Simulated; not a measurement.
The elements of this relaxed trial crystal are hidden behind letters.

```
lattice vectors (Å)
   4.1256    0.0000    0.0000
  -2.0628    3.5728    0.0000
   0.0000    0.0000    8.5472
fractional positions
X 0.6667 0.3333 0.4475
Z 0.3333 0.6667 0.5668
Z 0.6667 0.3333 0.1598
Z 0.3333 0.6667 0.8541
Z 0.0000 0.0000 0.0066
```

Computed with an electronic-structure code, DFT PBE, scalar-relativistic, plane waves, PAW. Settings of the last relaxation (5-atom cell): 420 eV, 12×12×4 k points, Gaussian smearing of 0.10 eV, no spin polarisation.

```
Space group                                : P3m1 (No. 156)
Conventional cell                          : a = 4.126 Å, c = 8.547 Å
Volume per atom                            : 25.20 Å³
Density                                    : 4.91 g/cm³
Energy over the elements                   : +0.25 eV/atom
Gap on the 12×12×4 mesh of the 5-atom cell : 0 eV (a metal)
```

Energies are uncorrected and count from the elements' standard states at the same level.

**Question.** X is a p-block element of period 4 and Z is a p-block element of period 4. Which elements are they?

**Answer.** X = Ge, Z = As, so the formula is GeAs4. Density times volume gives a mean mass of 4.91 × 25.20/1.6605 = 74.5 u per atom, and this set has 74.5 u. Among the elements that the hints allow, noble gases aside, only these give it. Ge has 4 As at 2.46–2.59 Å; around As on its first site lie 1 As at 2.46 Å and 3 Ge at 2.59 Å; around As on its second site lie 1 Ge at 2.46 Å and 3 As at 2.72 Å; 2 more sites not described.

A structure relaxed within its symmetry needn't be a true minimum. Another cell of the same search, in C2, lies 91 meV/atom lower, so this cell isn't the stable form at this level.

Cost: 3 of the runs behind this (PBE cell relaxation; inputs of 5 atoms) needed 66 s to 9 min of wall time each, on 1 to 4 threads of AMD EPYC 7R43 (Zen 3). Launch command of the longest: `dft run input.yaml --threads 1 --pin off --max-ram 2560MiB --backend cpu --events-out ev --progress --plain --runs-dir out`. The hosts were shared with other jobs. The program was a development build.
